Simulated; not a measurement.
Level of theory: DFT PBE, scalar-relativistic, plane waves, PAW. All cells share a 420 eV cutoff and Γ-centred k meshes spaced at most about 0.3 Å⁻¹ (about 0.25 or finer for metals, 2π included). No spin polarisation in the final relaxations.

All energies are static (0 K, no zero-point motion).

Two relaxed structures of TaAl2N3:

A.

```cif
data_structure
_symmetry_space_group_name_H-M 'P6_3/mmc'
_symmetry_Int_Tables_number 194
_cell_length_a 2.8845
_cell_length_b 2.8845
_cell_length_c 15.6637
_cell_angle_alpha 90.000
_cell_angle_beta 90.000
_cell_angle_gamma 120.000
_cell_volume 112.86
loop_
_atom_site_label
_atom_site_type_symbol
_atom_site_symmetry_multiplicity
_atom_site_Wyckoff_symbol
_atom_site_fract_x
_atom_site_fract_y
_atom_site_fract_z
_atom_site_occupancy
Ta1 Ta 2 a 0.00000 0.00000 0.00000 1
Al1 Al 4 e 0.00000 0.00000 0.67188 1
N1 N 2 d 0.33333 0.66667 0.75000 1
N2 N 4 f 0.33333 0.66667 0.09727 1
```

B.

```cif
data_structure
_symmetry_space_group_name_H-M 'P-3m1'
_symmetry_Int_Tables_number 164
_cell_length_a 2.8979
_cell_length_b 2.8979
_cell_length_c 7.6161
_cell_angle_alpha 90.000
_cell_angle_beta 90.000
_cell_angle_gamma 120.000
_cell_volume 55.39
loop_
_atom_site_label
_atom_site_type_symbol
_atom_site_symmetry_multiplicity
_atom_site_Wyckoff_symbol
_atom_site_fract_x
_atom_site_fract_y
_atom_site_fract_z
_atom_site_occupancy
Ta1 Ta 1 b 0.00000 0.00000 0.50000 1
Al1 Al 2 d 0.66667 0.33333 0.15455 1
N1 N 2 d 0.66667 0.33333 0.69660 1
N2 N 1 a 0.00000 0.00000 0.00000 1
```

Question: Which would you expect to be lower, and how large is the difference?

Answer: B is lower, by 103 meV/atom. A has space group P6_3/mmc (No. 194), 9.4 Å³/atom and no gap on its mesh; B has Ta and Al ordered on rock salt sites, space group P-3m1 (No. 164), 9.2 Å³/atom and no gap. Counting N atoms around Al and Ta (those within 1.25 times the shortest such distance or 1.15 times the sum of covalent radii), A and B both have Ta 6, Al 6. Both come from invented guesses. A third cell relaxed alike, in R3m, lies 91 meV/atom below the lower of the two.

These runs have no spin–orbit coupling, which can matter for Ta. Cells relaxed within their symmetry can be saddle points.

Cost: 3 of the runs behind this (PBE cell relaxation; inputs of 6 to 12 atoms) took 46 s to 1.8 min of wall time each, on one thread of Arm Neoverse V1. Launch command: `dft run input.yaml --threads 1 --pin off --max-ram 2560MiB --backend cpu --events-out ev --progress --plain --runs-dir out`. The hosts were shared, so the times are rough. The program was a development build.
